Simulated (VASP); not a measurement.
# C19O2 in VASP: notebook

Runs on C19O2. Level: PBEsol. Tasks: single point.

All numbers are computed with VASP 6.6.1; they aren't measurements. Logs are shortened: lines on timing, memory, paths and dates and some standing lists are left out, and cuts for length are marked.

**1. The structure**

The cell holds a slab with vacuum, 21 atoms: a = 7.398 Å, b = 7.398 Å, c = 11.000 Å, α = 90.00°, β = 90.00°, γ = 120.00°.

The cell was built by a generator and needn't be a form met in nature.

**2. Single point, PBEsol**

The input, INCAR:

```
SYSTEM = C19O2
PREC = Accurate
ENCUT = 520
EDIFF = 1E-6
ISMEAR = -1
SIGMA = 0.02
LREAL = Auto
LASPH = .True.
NELM = 100
ALGO = Fast
ISIF = 2
LWAVE = .False.
LCHARG = .True.
GGA = PS
LELF = .True.
LVHAR = .True.
NBANDS = 60
```

The input, KPOINTS:

```
Automatic mesh
0
Gamma
  2 2 1
  0 0 0
```

The input, POSCAR:

```
C19O2
1.0
    7.3980000000      0.0000000000      0.0000000000
   -3.6990000000      6.4068560000      0.0000000000
    0.0000000000      0.0000000000     11.0000000000
C O
19 2
Direct
    0.0009734940      0.0003666816      0.0744083174
    0.2226656958      0.1128308521      0.0744642674
    0.0010139254      0.3336567958      0.0744259106
    0.2226986964      0.4461370653      0.0743866028
    0.0009849733      0.6670602988      0.0745937374
    0.2227190194      0.7794666886      0.0745438452
    0.3343024065      0.0003784742      0.0745217952
    0.5560029882      0.1127797032      0.0745272436
    0.3343138159      0.3337097816      0.0744339645
    0.5559674835      0.4461495160      0.0744655714
    0.3343351519      0.6670013408      0.0744417360
    0.5559887902      0.7794433908      0.0744302997
    0.6676373574      0.0003232206      0.0744660346
    0.8893231371      0.1127801430      0.0744125049
    0.6675848089      0.3336862132      0.0745649662
    0.8893230195      0.4460903791      0.0746002988
    0.6676050127      0.6670185210      0.0744028716
    0.8892880631      0.7794950314      0.0744258704
    0.9534522717      0.5637647757      0.3853765379
    1.0905697433      0.5282867186      0.3846945136
    0.8163381457      0.5992260086      0.3866860110
```

Potentials or basis: VASP PAW PBE potentials, release 64 (C, O).

Run with:

```bash
$ cat potpaw_PBE.64/C/POTCAR potpaw_PBE.64/O/POTCAR > POTCAR
$ mpirun -np 1 vasp_std > vasp.out
```

OUTCAR:

```text
SYSTEM = C19O2
   PREC = Accurate
   ENCUT = 520
   EDIFF = 1E-6
   ISMEAR = -1
   LREAL = Auto
   LASPH = .True.
   NELM = 100
   ISIF = 2
   GGA = PS

 ion  position               nearest neighbor table
   1  0.001  0.000  0.074-  18 1.42   2 1.42  14 1.44
   2  0.223  0.113  0.074-   9 1.42   1 1.42   7 1.44
   3  0.001  0.334  0.074-  14 1.42   4 1.42  16 1.44
   4  0.223  0.446  0.074-  11 1.42   3 1.42   9 1.44
   5  0.001  0.667  0.075-  16 1.42   6 1.42  18 1.44
   6  0.223  0.779  0.075-   7 1.42   5 1.42  11 1.44
[... 10 lines left out ...]
  17  0.668  0.667  0.074-  10 1.42  18 1.42  12 1.44
  18  0.889  0.779  0.074-   1 1.42  17 1.42   5 1.44
  19  0.953  0.564  0.385-  21 1.17  20 1.17
  20  0.091  0.528  0.385-  19 1.17
  21  0.816  0.599  0.387-  19 1.17

  LATTYP: Found a hexagonal cell.
 ALAT       =     7.3980000000
 C/A-ratio  =     1.4868883482

  Lattice vectors:

 A1 = (   7.3980000000,   0.0000000000,   0.0000000000)
 A2 = (  -3.6990000000,   6.4068560000,   0.0000000000)
 A3 = (   0.0000000000,   0.0000000000,  11.0000000000)

Analysis of symmetry for initial positions (statically):
=====================================================================
 Subroutine PRICEL returns:
 Original cell was already a primitive cell.

 Routine SETGRP: Setting up the symmetry group for a
 hexagonal supercell.

 Subroutine GETGRP returns: Found  1 space group operations
 (whereof  1 operations were pure point group operations)
 out of a pool of 24 trial point group operations.

The static configuration has the point symmetry C_1 .

Analysis of symmetry for dynamics (positions and initial velocities):
=====================================================================
 Subroutine PRICEL returns:
 Original cell was already a primitive cell.

 Routine SETGRP: Setting up the symmetry group for a
 hexagonal supercell.

 Subroutine GETGRP returns: Found  1 space group operations
 (whereof  1 operations were pure point group operations)
 out of a pool of 24 trial point group operations.

The dynamic configuration has the point symmetry C_1 .

 Subroutine INISYM returns: Found  1 space group operations
 (whereof  1 operations are pure point group operations),
 and found     1 'primitive' translations

----------------------------------------------------------------------------------------

                                     Primitive cell

  volume of cell :     521.3771

  direct lattice vectors                    reciprocal lattice vectors
     7.398000000  0.000000000  0.000000000     0.135171668  0.078041398  0.000000000
    -3.699000000  6.406856000  0.000000000     0.000000000  0.156082796  0.000000000
     0.000000000  0.000000000 11.000000000     0.000000000  0.000000000  0.090909091

  length of vectors
     7.398000000  7.398000054 11.000000000     0.156082797  0.156082796  0.090909091

  position of ions in fractional coordinates (direct lattice)
     0.000973494  0.000366682  0.074408317
     0.222665696  0.112830852  0.074464267
     0.001013925  0.333656796  0.074425911
     0.222698696  0.446137065  0.074386603
     0.000984973  0.667060299  0.074593737
     0.222719019  0.779466689  0.074543845
[... 13 lines left out ...]
     0.090569743  0.528286719  0.384694514
     0.816338146  0.599226009  0.386686011

  ion indices of the primitive-cell ions
   primitive index   ion index
                 1           1
                 2           2
                 3           3
                 4           4
                 5           5
                 6           6
[... 13 lines left out ...]
                20          20
                21          21

----------------------------------------------------------------------------------------

 KPOINTS: Automatic mesh

Automatic generation of k-mesh.
 Grid dimensions read from file:
 generate k-points for:    2    2    1

 Generating k-lattice:

  Cartesian coordinates                     Fractional coordinates (reciprocal lattice)
     0.067585834  0.039020699  0.000000000     0.500000000 -0.000000000  0.000000000
     0.000000000  0.078041398  0.000000000     0.000000000  0.500000000  0.000000000
     0.000000000  0.000000000  0.090909091     0.000000000  0.000000000  1.000000000

  Length of vectors
     0.078041399  0.078041398  0.090909091

  Shift w.r.t. Gamma in fractional coordinates (k-lattice)
     0.000000000  0.000000000  0.000000000

 Subroutine IBZKPT returns following result:
 ===========================================

 Found      4 irreducible k-points:

 Following reciprocal coordinates:
            Coordinates               Weight
  0.000000  0.000000  0.000000      1.000000
  0.500000 -0.000000  0.000000      1.000000
  0.000000  0.500000  0.000000      1.000000
  0.500000  0.500000  0.000000      1.000000
   k-points           NKPTS =      4   k-points in BZ     NKDIM =      4   number of bands    NBANDS=     60
   number of dos      NEDOS =    301   number of ions     NIONS =     21
   total plane-waves  NPLWV = 263424
   dimension x,y,z NGX =    56 NGY =   56 NGZ =   84
   dimension x,y,z NGXF=   112 NGYF=  112 NGZF=  168
   ions per type =              19   2
   NGX,Y,Z   is equivalent  to a cutoff of  12.58, 12.58, 12.70 a.u.
   NGXF,Y,Z  is equivalent  to a cutoff of  25.17, 25.17, 25.39 a.u.
 SYSTEM =  C19O2
   PREC   = accura    normal or accurate (medium, high low for compatibility)
   ISTART =      0    job   : 0-new  1-cont  2-samecut
   ICHARG =      2    charge: 1-file 2-atom 10-const
   ISPIN  =      1    spin polarized calculation?
   LNONCOLLINEAR =      F non collinear calculations
   LSORBIT =      F    spin-orbit coupling
   LASPH  =      T    aspherical Exc in radial PAW
   ENCUT  =  520.0 eV  38.22 Ry    6.18 a.u.  13.76 13.76 20.45*2*pi/ulx,y,z
   NELM   =    100;   NELMIN=  2; NELMDL= -5     # of ELM steps
   EDIFF  = 0.1E-05   stopping-criterion for ELM
   LREAL  =      T    real-space projection
   EDIFFG = 0.1E-04   stopping-criterion for IOM
   NSW    =      0    number of steps for IOM
   IBRION =     -1    ionic relax: 0-MD 1-quasi-New 2-CG
   NFREE  =      0    steps in history (QN), initial steepest desc. (CG)
   ISIF   =      2    stress and relaxation
   ISYM   =      2    0-nonsym 1-usesym 2-fastsym
   POTIM  = 0.5000    time-step for ionic-motion
   TEBEG  =    0.0;   TEEND  =   0.0 temperature during run
   PSTRESS=    0.0 pullay stress
   NELECT =      88.0000    total number of electrons
   NUPDOWN=      -1.0000    fix difference up-down
   EMIN   =  10.00;   EMAX   =-10.00  energy-range for DOS
   EFERMI =   0.00;   METHOD = LEGACY
   ISMEAR =    -1;   SIGMA  =   0.02  broadening in eV -4-tet -1-fermi 0-gaus
   EFERMI_NEDOS =   21; number of points for ismear=-14 and -15
   IALGO  =     68    algorithm
   IMIX   =      4    mixing-type and parameters
     AMIX     =   0.40;   BMIX     =  1.00
     AMIX_MAG =   1.60;   BMIX_MAG =  1.00
  volume/ion in A,a.u.               =      24.83       167.54
  Fermi-wavevector in a.u.,A,eV,Ry     =   0.904729  1.709689 11.136833  0.818534
  Thomas-Fermi vector in A             =   2.028211
   LORBIT       =      0    0 simple, 1 ext, 2 COOP (PROOUT), +10 PAW based schemes
   GGA     = PS    functional components
   LHFCALC =     F    Hartree Fock is set to
   AEXX    =    0.0000 exact exchange contribution
   IVDW    =     0    specifies the selected vdW correction
   LEPSILON=     F    determine dielectric tensor
   LRPA    =     F    only Hartree local field effects (RPA)
 non-spin polarized calculation
 RMM-DIIS sequential band-by-band and
  energy-cutoff  :      520.00
  volume of cell :      521.38
 maximum number of plane-waves:     14099
 NGX is ok and might be reduce to    56
   NGX = 27   NGY = 27   NGZ = 41

 number of electron      88.0000004 magnetization

 Free energy of the ion-electron system (eV)
  ---------------------------------------------------
  ext. energy  EPLUGINS =         0.00000000
  ---------------------------------------------------
  free energy    TOTEN  =      -196.83127237 eV

  energy without entropy =     -196.82706992  energy(sigma->0) =     -196.82917114

 E-fermi :  -1.1925     XC(G=0):  -4.7206

 val. band max:       -1.2656447230   @ k =   0.0000   0.0000   0.0000
 cond. band min:      -1.1190544672   @ k =   0.0000   0.0000   0.0000
 fundamental gap:      0.1465902558
 Fermi energy:        -1.1924867792

 k-point     1 :       0.0000    0.0000    0.0000
  band No.  band energies     occupation
      1     -25.9508      2.00000
      2     -24.9490      2.00000
      3     -20.6748      2.00000
      4     -18.0982      2.00000
      5     -18.0962      2.00000
      6     -18.0868      2.00000
[... 48 lines left out ...]
     55       3.7723      0.00000
     56       3.7868      0.00000

 k-point     2 :       0.5000   -0.0000    0.0000
  band No.  band energies     occupation
      1     -25.9508      2.00000
      2     -24.9490      2.00000
      3     -20.0242      2.00000
      4     -20.0164      2.00000
      5     -18.7258      2.00000
      6     -18.7252      2.00000
[... 48 lines left out ...]
     55       4.3398      0.00000
     56       4.5158      0.00000

 k-point     3 :       0.0000    0.5000    0.0000
  band No.  band energies     occupation
      1     -25.9508      2.00000
      2     -24.9489      2.00000
      3     -20.0213      2.00000
      4     -20.0202      2.00000
      5     -18.7248      2.00000
      6     -18.7236      2.00000
[... 48 lines left out ...]
     55       4.2890      0.00000
     56       5.2303      0.00000

 k-point     4 :       0.5000    0.5000    0.0000
  band No.  band energies     occupation
      1     -25.9507      2.00000
      2     -24.9490      2.00000
      3     -20.0258      2.00000
      4     -20.0120      2.00000
      5     -18.7297      2.00000
      6     -18.7290      2.00000
[... 48 lines left out ...]
     55       4.4231      0.00000
     56       5.1429      0.00000
 [bands above 56 left out]

------------------------ aborting loop because EDIFF is reached ----------------------------------------

  FORCE on cell =-STRESS in cart. coord.  units (eV):
  Direction    XX          YY          ZZ          XY          YZ          ZX
  --------------------------------------------------------------------------------------
  -------------------------------------------------------------------------------------
  Total        2.6739956     -5.1863118     -0.1471516     -3.5756653      0.0086127     -0.0087830
  in kB        8.2171138    -15.9373912     -0.4521929    -10.9879195      0.0264665     -0.0269898
  external PRESSURE =      -2.7241568 kB  Pullay stress =       0.0000000 kB

 VOLUME and BASIS-vectors are now :
 -----------------------------------------------------------------------------
  energy-cutoff  :      520.00
  volume of cell :      521.38
      direct lattice vectors                 reciprocal lattice vectors
     7.398000000  0.000000000  0.000000000     0.135171668  0.078041398  0.000000000
    -3.699000000  6.406856000  0.000000000     0.000000000  0.156082796  0.000000000
     0.000000000  0.000000000 11.000000000     0.000000000  0.000000000  0.090909091

 POSITION                                       TOTAL-FORCE (eV/Angst)
 -----------------------------------------------------------------------------------
      0.00585      0.00235      0.81849        -0.001794     -0.002686     -0.000529
      1.22992      0.72289      0.81911         0.000263      0.007763     -0.001930
     -1.22670      2.13769      0.81869         0.000719     -0.003922     -0.001195
     -0.00274      2.85834      0.81825        -0.000740      0.006379      0.003514
     -2.46017      4.27376      0.82053        -0.003055      0.002090     -0.000470
     -1.23557      4.99393      0.81998         0.009277      0.004256      0.002293
[... 13 lines left out ...]
     -1.28410      3.38466      4.23164         0.690063     -0.135852     -0.009357
      3.82273      3.83915      4.25355        -0.693666      0.139698      0.006815
 -----------------------------------------------------------------------------------
    total drift:                                0.000242      0.009429      0.017245

  FREE ENERGIE OF THE ION-ELECTRON SYSTEM (eV)
  ---------------------------------------------------
  free  energy   TOTEN  =      -196.8312723685 eV

  energy  without entropy=     -196.8270699191  energy(sigma->0) =     -196.82917114
```

It took 2.2 min on 1 thread of Intel Xeon 6975P-C (Granite Rapids), shared host; peak memory 0.56 GiB.

What came out:

```yaml
Free_energy: -196.8313 eV
Largest_force: 0.708 eV/Å
Band_gap_on_the_k_mesh: 0.15 eV, direct
```

Forces on the atoms (eV/Å):
```
C   -0.002 -0.003 -0.001
C    0.000  0.008 -0.002
C    0.001 -0.004 -0.001
C   -0.001  0.006  0.004
C   -0.003  0.002  0.000
C    0.009  0.004  0.002
C   -0.004 -0.008  0.002
C   -0.001  0.004  0.000
C   -0.006 -0.005  0.001
C    0.003  0.008  0.004
C    0.000 -0.004  0.002
C   -0.004  0.002 -0.001
C    0.000 -0.011  0.000
C    0.003  0.000  0.000
C   -0.005 -0.006 -0.003
C    0.004  0.005  0.003
C   -0.008  0.000 -0.002
C    0.005  0.002 -0.002
C    0.012 -0.006 -0.004
O    0.690 -0.136 -0.009
O   -0.694  0.140  0.007
```

Caveat: the k mesh is coarse (spacing up to 0.49 Å⁻¹), so the values aren't converged; the standard files for N, O and F lose accuracy on very short bonds; the PAW data sets were made with another functional, which shifts forces and pressure a little.

**3. Single point, PBEsol**

The input, INCAR:

```
  ALGO = Fast
  EDIFF = 1E-6
  ENCUT = 520
  GGA = PS
  ISIF = 2
  ISMEAR = -1
  LASPH = T
  LCHARG = F
  LREAL = Auto
  LWAVE = F
  NBANDS = 60
  NELM = 100
  PREC = Accurate
  SIGMA = 0.02
```

The input, KPOINTS:

```
k-points
0
Gamma
  2 2 1
```

The input, POSCAR:

```
C19O2
1.0
    7.3980000000      0.0000000000      0.0000000000
   -3.6990000000      6.4068560000      0.0000000000
    0.0000000000      0.0000000000     11.0000000000
C O
19 2
Direct
   -0.0288229373     -0.0123301768      0.0717003139
    0.1958742953      0.1047420612      0.0948641866
   -0.0236534687      0.3244163255      0.0648691281
    0.1995255456      0.4365199613      0.0642475486
   -0.0213698596      0.6573033396      0.0695532061
    0.1957837189      0.7630271280      0.0712523797
    0.3128666136     -0.0123054406      0.0946307105
    0.5376263753      0.1049060972      0.0715912461
    0.3129846911      0.3295119108      0.0718406716
    0.5301334138      0.4352577900      0.0699012874
    0.3092370823      0.6560614695      0.0639063595
    0.5324389696      0.7681789459      0.0645933399
    0.6446120188     -0.0085831267      0.0640981014
    0.8642079002      0.1011783994      0.0642665185
    0.6433804349      0.3220567220      0.0698531053
    0.8663671898      0.4343345672      0.0657687975
    0.6423999767      0.6582364180      0.0657648702
    0.8654100019      0.7705165484      0.0697123118
    1.0749869501      0.6009203126      0.3644475894
    1.2543502718      1.0457945206      0.2072873949
    0.9992336458      0.6411371871      0.4413054631
```

Potentials or basis: VASP PAW PBE potentials, release 64 (C, O).

Run with:

```bash
$ cat potpaw_PBE.64/C/POTCAR potpaw_PBE.64/O/POTCAR > POTCAR
$ mpirun -np 1 vasp_std > vasp.out
```

OUTCAR:

```text
EDIFF = 1E-6
   ENCUT = 520
   GGA = PS
   ISIF = 2
   ISMEAR = -1
   LASPH = T
   LREAL = Auto
   NELM = 100
   PREC = Accurate

 ion  position               nearest neighbor table
   1  0.971  0.988  0.072-  18 1.39  14 1.42   2 1.46
   2  0.196  0.105  0.095-  20 1.45   1 1.46   9 1.46   7 1.50
   3  0.976  0.324  0.065-  16 1.41   4 1.43  14 1.43
   4  0.200  0.437  0.064-  11 1.41   9 1.42   3 1.43
   5  0.979  0.657  0.070-   6 1.39  16 1.43  18 1.45
   6  0.196  0.763  0.071-   5 1.39  11 1.41   7 1.46
   7  0.313  0.988  0.095-  20 1.45   8 1.46   6 1.46   2 1.50
   8  0.538  0.105  0.072-  15 1.39  13 1.42   7 1.46
[... 467 lines left out ...]
  Total        3.0617877      1.0956169      0.9297211     -1.4908215      0.1980456     -0.5255724
  in kB        9.4087881      3.3668000      2.8570070     -4.5812527      0.6085885     -1.6150692
  external PRESSURE =       5.2108650 kB  Pullay stress =       0.0000000 kB

 VOLUME and BASIS-vectors are now :
 -----------------------------------------------------------------------------
  energy-cutoff  :      520.00
  volume of cell :      521.38
      direct lattice vectors                 reciprocal lattice vectors
     7.398000000  0.000000000  0.000000000     0.135171668  0.078041398  0.000000000
    -3.699000000  6.406856000  0.000000000     0.000000000  0.156082796  0.000000000
     0.000000000  0.000000000 11.000000000     0.000000000  0.000000000  0.090909091

 POSITION                                       TOTAL-FORCE (eV/Angst)
 -----------------------------------------------------------------------------------
      3.53138      6.32786      0.78870         0.005395      0.007523     -0.008651
      1.06164      0.67107      1.04351        -0.124648      0.076885     -0.163984
      6.02300      2.07849      0.71356         0.004768     -0.012134     -0.001040
     -0.13860      2.79672      0.70672        -0.006704     -0.011059     -0.004527
      4.80854      4.21125      0.76509        -0.011967      0.002277     -0.002395
     -1.37403      4.88860      0.78378        -0.000788      0.012845     -0.005842
[... 13 lines left out ...]
      1.71229      0.29340      2.28016         0.000411     -0.000899      0.381625
      5.02076      4.10767      4.85436        -0.638611      0.232177      0.764592
 -----------------------------------------------------------------------------------
    total drift:                               -0.019387     -0.024017      0.001640

  FREE ENERGIE OF THE ION-ELECTRON SYSTEM (eV)
  ---------------------------------------------------
  free  energy   TOTEN  =      -192.9926630815 eV

  energy  without entropy=     -192.9923413085  energy(sigma->0) =     -192.99250220
```

Wall time 2 min (1 thread of Intel Xeon 6975P-C (Granite Rapids), shared host); peak memory 0.58 GiB.

What came out:

```
Free energy            : -192.9927 eV
Largest force          : 1.023 eV/Å
Band gap on the k mesh : 0.24 eV, direct
```

Forces in eV/Å, atoms in the order of the input:
```
C    0.005  0.008 -0.009
C   -0.125  0.077 -0.164
C    0.005 -0.012 -0.001
C   -0.007 -0.011 -0.005
C   -0.012  0.002 -0.002
C   -0.001  0.013 -0.006
C    0.130 -0.072 -0.174
C   -0.005 -0.007 -0.008
C   -0.010 -0.008 -0.007
C    0.008 -0.004  0.005
C    0.008  0.011 -0.005
C    0.002  0.004  0.001
C   -0.007 -0.005 -0.002
C    0.006  0.003 -0.001
C   -0.006  0.004  0.004
C   -0.005  0.011 -0.001
C    0.009 -0.003 -0.005
C    0.001 -0.008 -0.003
C    0.641 -0.234 -0.763
O    0.000 -0.001  0.382
O   -0.639  0.232  0.765
```

Caveat: the k mesh is coarse (spacing up to 0.49 Å⁻¹), so the values aren't converged; the standard files for N, O and F lose accuracy on very short bonds; the PAW data sets were made with another functional, which shifts forces and pressure a little.
